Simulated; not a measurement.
Level of theory: DFT PBE, scalar-relativistic, plane waves, PAW. Cutoff 420 eV, Γ-centred meshes of about 0.25 Å⁻¹ or finer for metals and 0.3 Å⁻¹ for insulators (2π included), Gaussian smearing. No spin polarisation.

All energies are static (0 K, no zero-point motion).

Two relaxed structures of K3Lu3Hg2:

A. Space group R-3m (No. 166), trigonal, a = 7.147 Å, c = 21.515 Å. K has 4 K at 3.57 Å, 4 Hg at 3.84 Å and 4 Lu at 4.14 Å; Lu is surrounded by 2 Hg at 3.00 Å, 4 Lu at 3.57 Å and 4 K at 4.14 Å; Hg has 1 Hg at 2.82 Å, 3 Lu at 3.00 Å and 6 K at 3.84 Å.

B. Space group R-3m (No. 166), trigonal, a = 6.838 Å, c = 19.196 Å. K is surrounded by 2 Hg at 3.42 Å, 4 K at 3.42 Å, 2 Hg at 3.76 Å and 4 Lu at 3.76 Å; Lu has 2 Hg at 3.42 Å, 4 Lu at 3.42 Å, 2 Hg at 3.76 Å and 4 K at 3.76 Å; Hg on its first site is surrounded by 6 Lu at 3.42 Å and 6 K at 3.76 Å; Hg on its second site has 6 K at 3.42 Å and 6 Lu at 3.76 Å.

Task: Which form is favoured at zero pressure, and by what margin per atom?

Result: B is lower, by 48 meV/atom. A has space group R-3m (No. 166), 39.7 Å³/atom and no gap on its mesh; B has space group R-3m (No. 166), 32.4 Å³/atom and no gap. Counting all near atoms (those within 1.25 times the shortest distance at each site; a plus sign parts nearer from farther groups), A has K 12, Lu 2+4, Hg 4 and B has K 12, Lu 12, Hg 12. The denser one is the lower, and pressure would at first widen the difference. Even the lower one lies +0.21 eV/atom against the reference forms of the elements (uncorrected), so neither is stable at this level. Both come from trial cells of a structure search, whose lowest cell (R-3m, 40.6 Å³/atom) lies 52 meV/atom below the lower of the two.

These runs have no spin–orbit coupling, which can matter for Hg. Cells relaxed within their symmetry can be saddle points. Some structure types and database cells were kept out of the candidates from the start, so a known form may be missing.

Run times: 3 of the runs behind this (PBE cell relaxation; inputs of 8 atoms) took 4.2 to 5.8 min of wall time each, on one thread of Arm Neoverse V1. Launch command: `dft run input.yaml --threads 1 --pin off --max-ram 2560MiB --backend cpu --events-out ev --progress --plain --runs-dir out`. The hosts were shared, and the program was a development build.
